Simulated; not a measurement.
## LuC$_{2}$ from its elements: all-electron against pseudopotential results

```
CELL_PARAMETERS angstrom
-1.78535 1.78535 3.02198
1.78535 -1.78535 3.02198
1.78535 1.78535 -3.02198
ATOMIC_POSITIONS crystal
Lu 0.00000 0.00000 0.00000
C 0.60807 0.60807 0.00000
C 0.39193 0.39193 0.00000
```

The cell comes from a relaxation on PAW files under the same functional, begun from a database entry that needn't be the ground state.

Computed with an electronic-structure code; functional PBE, scalar-relativistic. Settings: a Γ-centred 14×14×14 k mesh, Fermi–Dirac smearing of 0.05 eV, no spin polarisation. Methods: LAPW: all electrons, basis error target 0.5 meV/atom; PAW: frozen-core files, cutoff 420 eV; crystal datasets: all electrons, by PAW datasets that the program makes for each cell.

The elements are taken as C graphite, Lu hcp, each relaxed on PAW files under the same functional and computed by the same method as the compound; zero-point and thermal terms are left out. PBE lacks dispersion, which leaves layered or molecular solids underbound, be they references or the compound itself.

Spin–orbit coupling is left out, which matters for the heavy atoms.

Q: Give the formation energy by each method, with the residual pressure at this cell and the LAPW gap.

A: 

| method | ΔE(formation) (eV/atom) | P at this cell (GPa) | gap (eV) |
| --- | --- | --- | --- |
| LAPW | -0.145 | 0.00 | 0.00 |
| PAW | -0.147 | 0.00 | – |
| crystal datasets | -0.145 | 0.00 | – |

Q: Give the LAPW value for one formula unit in kJ/mol.

A: -0.145 eV/atom × 3 atoms × 96.485 kJ/(mol·eV) = -42.0 kJ/mol, at zero temperature and without zero-point motion.

Q: How does the cell move when LAPW relaxes it further?

A: The volume goes from 12.843 to 12.848 Å³/atom (+0.04 %).

Time and hardware: 4 timed runs behind this (inputs of 3 atoms) took 17 s to 10 min of wall time each, on one thread of Arm Neoverse V1. Launch command: `dft run input.yaml --threads 1 --pin off --max-ram 3072MiB --backend cpu --events-out ev --progress --plain --runs-dir out`. The hosts were shared, and the program was a development build.
